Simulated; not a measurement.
Theory: DFT PBE, scalar-relativistic, plane waves, PAW. All cells share a 420 eV cutoff and Γ-centred k meshes spaced at most about 0.3 Å⁻¹ (about 0.25 or finer for metals, 2π included). No spin polarisation.

Each guess is relaxed in cell and atoms at zero pressure, on a coarse mesh first where it starts far from rest and then on a converged one. The steps can't lower the symmetry of the start, but it can rise. Energies are static (0 K, no zero-point motion).

Two unrelaxed guesses for Mg₃TeSe₂:

A.

```yaml
crystal:
  lattice:
    - [5.95279, 0.00000, 0.00000]
    - [-2.97639, 5.15527, 0.00000]
    - [0.00000, 0.00000, 4.88375]
  atoms:
    - { symbol: Mg, position: [0.50000, 0.00000, 0.00000] }
    - { symbol: Mg, position: [0.00000, 0.50000, 0.00000] }
    - { symbol: Mg, position: [0.50000, 0.50000, 0.00000] }
    - { symbol: Te, position: [0.00000, 0.00000, 0.50000] }
    - { symbol: Se, position: [0.66667, 0.33333, 0.29300] }
    - { symbol: Se, position: [0.33333, 0.66667, 0.70700] }
```

B.

```yaml
crystal:
  lattice:
    - [3.98348, 0.00000, 0.00000]
    - [0.00000, 3.98348, 0.00000]
    - [0.00000, 0.00000, 8.77569]
  atoms:
    - { symbol: Mg, position: [0.50000, 0.50000, 0.00000] }
    - { symbol: Mg, position: [0.00000, 0.50000, 0.37863] }
    - { symbol: Mg, position: [0.50000, 0.00000, 0.62137] }
    - { symbol: Te, position: [0.00000, 0.00000, 0.00000] }
    - { symbol: Se, position: [0.00000, 0.50000, 0.73761] }
    - { symbol: Se, position: [0.50000, 0.00000, 0.26239] }
```

Question: Which guess leads to the lower structure, and by how much?

Answer: B ends lower, by 231 meV/atom. A: P-3m1 at 25.0 Å³/atom → P6/mmm at 24.8 Å³/atom; B: P-4m2 at 23.2 Å³/atom → P-4m2 at 29.6 Å³/atom. Counting Se or Te atoms around Mg (for each partner element, those within 1.25 times its shortest distance or 1.15 times the sum of covalent radii, where it is the nearest in units of that sum or under 1.3; a slash parts the counts of unlike sites), the end of A has Mg 4 and the end of B has Mg 4/5. End of A. Conventional cell: a = 6.953 Å, c = 3.549 Å. Mg is surrounded by 4 Se at 2.68 Å, 6 Mg at 3.48–3.55 Å and 4 Te at 3.90 Å; Te is surrounded by 2 Te at 3.55 Å, 12 Mg at 3.90 Å and 6 Se at 4.01 Å; Se has 6 Mg at 2.68 Å, 2 Se at 3.55 Å, 3 Se at 4.01 Å and 3 Te at 4.01 Å. End of B. Conventional cell: a = 3.891 Å, c = 11.739 Å. Mg on a site of symmetry -4m2 is surrounded by 4 Te at 2.75 Å; Te has 4 Mg at 2.75 Å; around Se lie 5 Mg at 2.65–2.78 Å; 1 more site not described.

Ends held by symmetry can be saddle points. Neither end is the lowest form computed: that has Te and Se ordered on rock salt sites, space group P-3m1 (No. 164) and lies 179 meV/atom below the better end. No dispersion correction is applied, so the spacing and binding between layers, chains or molecules are poorly described (P-4m2), and this can change margins and order among such cells. Spin–orbit coupling, which can matter for Te, is left out. Some candidate types were left out of the draw beforehand, so a known form may be missing.
